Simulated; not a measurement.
## Band table of GaSb (rocksalt type)

```xyz
2
Lattice="0.0000 2.4726 2.4726 2.4726 0.0000 2.4726 2.4726 2.4726 0.0000" Properties=species:S:1:pos:R:3 pbc="T T T"
Ga    0.0000    0.0000    0.0000
Sb    2.4726    2.4726    2.4726
```

The cell comes from a relaxation on PAW files under the same functional, begun from a prototype that needn't be the stable phase.

Level of theory: DFT with r²SCAN, scalar-relativistic, in the program; a Γ-centred 12×12×12 k mesh, Fermi–Dirac smearing of 0.05 eV, no spin polarisation. LAPW: all electrons, basis error target 1 meV/atom.

This run: volume at 0.64 of the series' base cell.

Spin–orbit coupling is left out, which matters for the heavy atoms.

Path points, in fractions of the reciprocal vectors: Γ (0.000, 0.000, 0.000), X (0.500, 0.000, 0.500), U (0.625, 0.250, 0.625), K (0.375, 0.375, 0.750), L (0.500, 0.500, 0.500), W (0.500, 0.250, 0.750). The distance column jumps between branches of the path. Levels in eV from the Fermi level; bands 14 to 25, counted from the lowest band of the run. The gap is zero, the pressure 80.5 GPa.

```
# k(1/Å) point b14 b15 b16 b17 b18 b19 b20 b21 b22 b23 b24 b25
0.000 Γ -17.18 -16.57 -16.57 -16.56 -16.56 -16.56 -0.01 -0.01 -0.01 5.77 6.77 6.77
0.159 - -17.07 -16.59 -16.57 -16.57 -16.56 -16.56 -0.34 -0.34 -0.34 5.93 6.35 6.75
0.318 - -16.82 -16.57 -16.57 -16.57 -16.56 -16.56 -1.11 -1.11 -1.06 4.19 4.88 7.82
0.476 - -16.79 -16.58 -16.56 -16.54 -16.54 -16.13 -2.01 -2.01 -1.86 1.60 3.98 9.40
0.635 - -16.87 -16.59 -16.56 -16.53 -16.53 -15.36 -2.88 -2.88 -2.69 -0.76 3.25 10.20
0.794 - -16.96 -16.60 -16.55 -16.51 -16.51 -14.36 -4.01 -3.62 -3.62 -2.35 2.68 11.16
0.953 - -17.02 -16.61 -16.54 -16.49 -16.49 -13.14 -5.98 -4.17 -4.17 -2.98 2.28 12.21
1.112 - -17.07 -16.62 -16.54 -16.47 -16.47 -11.75 -7.91 -4.52 -4.52 -3.25 2.04 13.16
1.271 X -17.08 -16.62 -16.54 -16.46 -16.46 -10.69 -9.17 -4.64 -4.64 -3.34 1.96 13.59
1.327 - -17.08 -16.62 -16.54 -16.47 -16.46 -10.68 -9.15 -4.91 -4.62 -3.10 2.02 13.42
1.383 - -17.07 -16.62 -16.54 -16.47 -16.47 -10.65 -9.11 -5.44 -4.57 -2.65 2.22 12.99
1.439 - -17.06 -16.62 -16.55 -16.47 -16.47 -10.62 -9.03 -6.05 -4.48 -2.19 2.54 12.42
1.495 - -17.05 -16.61 -16.56 -16.48 -16.47 -10.56 -8.93 -6.68 -4.36 -1.77 2.99 11.80
1.551 - -17.03 -16.61 -16.58 -16.49 -16.47 -10.50 -8.80 -7.30 -4.20 -1.41 3.56 11.15
1.608 - -17.02 -16.61 -16.59 -16.49 -16.47 -10.44 -8.65 -7.88 -4.01 -1.08 4.23 10.50
1.664 - -16.99 -16.61 -16.60 -16.50 -16.48 -10.41 -8.46 -8.41 -3.79 -0.79 4.98 9.84
1.720 U -16.97 -16.63 -16.60 -16.51 -16.48 -10.45 -8.83 -8.25 -3.53 -0.53 5.81 9.19
2.498 K -16.97 -16.63 -16.60 -16.51 -16.48 -10.45 -8.83 -8.25 -3.53 -0.53 5.81 9.19
2.666 - -16.89 -16.68 -16.59 -16.54 -16.49 -11.44 -8.94 -7.47 -2.60 0.26 7.31 8.56
2.835 - -16.81 -16.71 -16.58 -16.56 -16.51 -12.85 -8.20 -6.49 -1.43 1.13 5.58 9.11
3.003 - -16.74 -16.72 -16.58 -16.57 -16.52 -14.14 -7.11 -5.33 -0.07 2.15 4.06 7.98
3.172 - -16.70 -16.69 -16.58 -16.57 -16.54 -15.21 -5.77 -4.04 1.31 2.93 3.35 6.99
3.340 - -16.66 -16.64 -16.58 -16.58 -16.55 -16.05 -4.19 -2.68 1.32 3.59 4.71 6.29
3.509 - -16.74 -16.62 -16.59 -16.57 -16.56 -16.52 -2.47 -1.38 0.62 5.35 5.99 6.18
3.677 - -17.06 -16.59 -16.58 -16.57 -16.56 -16.56 -0.84 -0.39 0.15 6.17 6.21 6.85
3.846 Γ -17.18 -16.57 -16.57 -16.56 -16.56 -16.56 -0.01 -0.01 -0.01 5.77 6.77 6.77
3.983 - -17.10 -16.58 -16.58 -16.56 -16.56 -16.56 -0.70 -0.03 -0.03 5.93 6.61 6.93
4.121 - -16.87 -16.60 -16.60 -16.56 -16.56 -16.56 -2.22 -0.05 -0.05 5.44 6.71 6.71
4.258 - -16.63 -16.62 -16.62 -16.55 -16.55 -16.41 -3.98 -0.07 -0.07 4.97 5.59 5.59
4.396 - -16.66 -16.66 -16.62 -16.54 -16.54 -15.88 -5.76 -0.03 -0.03 4.54 4.54 4.63
4.533 - -16.69 -16.69 -16.63 -16.53 -16.53 -15.17 -7.46 0.07 0.07 3.60 3.60 4.42
4.671 - -16.71 -16.71 -16.64 -16.52 -16.52 -14.32 -9.04 0.25 0.25 2.80 2.80 4.33
4.808 - -16.73 -16.73 -16.65 -16.51 -16.51 -13.37 -10.43 0.48 0.48 2.19 2.19 4.37
4.946 L -16.74 -16.74 -16.65 -16.51 -16.51 -12.72 -11.23 0.61 0.61 1.94 1.94 4.51
5.058 - -16.75 -16.74 -16.65 -16.51 -16.51 -12.66 -11.18 -0.20 0.01 2.09 2.39 5.00
5.171 - -16.77 -16.73 -16.64 -16.52 -16.50 -12.47 -11.02 -1.51 -1.14 2.31 2.82 6.25
5.283 - -16.81 -16.71 -16.62 -16.53 -16.50 -12.17 -10.76 -2.84 -2.39 2.58 3.15 7.85
5.395 - -16.85 -16.70 -16.60 -16.54 -16.49 -11.77 -10.39 -4.11 -3.61 2.92 3.49 9.29
5.507 - -16.89 -16.68 -16.58 -16.55 -16.49 -11.29 -9.92 -5.28 -4.78 3.31 3.87 9.00
5.620 - -16.92 -16.67 -16.57 -16.56 -16.48 -10.75 -9.34 -6.30 -5.86 3.74 4.27 8.22
5.732 - -16.94 -16.66 -16.57 -16.56 -16.47 -10.25 -8.68 -7.10 -6.82 4.11 4.64 7.61
5.844 W -16.95 -16.66 -16.56 -16.56 -16.46 -10.01 -8.16 -7.44 -7.44 4.27 4.80 7.36
5.924 - -16.95 -16.65 -16.58 -16.55 -16.46 -10.06 -8.06 -7.82 -7.03 3.29 5.82 6.34
6.003 - -16.97 -16.64 -16.59 -16.53 -16.46 -10.17 -8.16 -7.79 -6.60 2.12 5.38 7.08
6.083 - -17.00 -16.61 -16.60 -16.52 -16.46 -10.30 -8.46 -7.38 -6.15 0.99 4.49 8.38
6.162 - -17.02 -16.61 -16.59 -16.50 -16.46 -10.43 -8.71 -6.88 -5.71 -0.09 3.68 9.67
6.241 - -17.05 -16.61 -16.57 -16.48 -16.46 -10.54 -8.91 -6.30 -5.30 -1.11 2.99 10.95
6.321 - -17.07 -16.62 -16.55 -16.47 -16.46 -10.62 -9.05 -5.66 -4.96 -2.06 2.44 12.15
6.400 - -17.08 -16.62 -16.54 -16.47 -16.46 -10.67 -9.14 -5.02 -4.72 -2.89 2.09 13.14
6.480 X -17.08 -16.62 -16.54 -16.46 -16.46 -10.69 -9.17 -4.64 -4.64 -3.34 1.96 13.59
```

Cost: the run behind this (2 atoms in its input) needed 16 s of wall time on one thread of Intel Xeon 6975P-C (Granite Rapids), with a peak memory of 0.57 GiB. Command: `dft run input.yaml --threads 1 --pin off --max-ram 2048MiB --backend cpu --events-out ev --progress --plain --runs-dir out`. The host was shared, and the program was a development build.
